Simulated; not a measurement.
# ZnCd3S4 (P-4m2) at 3 levels of theory

One geometry, relaxed with PBE; plane waves with PAW potentials, scalar-relativistic. No spin polarisation. Gaps are the least over mesh and band path; pressure is positive in compression.

```cif
data_structure
_symmetry_space_group_name_H-M 'P 1'
_symmetry_Int_Tables_number 1
_cell_length_a 4.0870
_cell_length_b 4.0870
_cell_length_c 11.7078
_cell_angle_alpha 90.000
_cell_angle_beta 90.000
_cell_angle_gamma 90.000
_cell_volume 195.57
loop_
_atom_site_label
_atom_site_type_symbol
_atom_site_fract_x
_atom_site_fract_y
_atom_site_fract_z
_atom_site_occupancy
Zn1 Zn 0.00000 0.00000 0.00000 1
Cd1 Cd 0.50000 0.50000 0.23825 1
Cd2 Cd 0.00000 0.00000 0.50000 1
Cd3 Cd 0.50000 0.50000 0.76175 1
S1 S 0.50000 0.00000 0.36912 1
S2 S 0.00000 0.50000 0.63088 1
S3 S 0.50000 0.00000 0.89306 1
S4 S 0.00000 0.50000 0.10694 1
```

| level | cutoff (eV) | k mesh | gap (eV) | pressure (GPa) |
| --- | --- | --- | --- | --- |
| PBE | 420 | 8×8×4 | 1.17 | 0.0 |

**Question.** What comes out on the same cell with r2SCAN, PBEsol?

**Answer.**
```csv
level,cutoff (eV),k mesh,gap (eV),pressure (GPa)
r2SCAN,500,8×8×4,1.63,-1.6
PBEsol,420,8×8×4,1.04,-3.0
```

It was reached by relaxing an invented guess, and it needn't be the stable form of this composition.

Wall times with 8 atoms in the input, where recorded: PBE cell relaxation, 30 s; PBE single point, 99 s; PBEsol single point, 1.7 min; r2SCAN single point, 2.3 min. They ran on 4 threads of Arm Neoverse V2. This isn't a like-for-like benchmark. The hosts were shared, and the program was a development build.
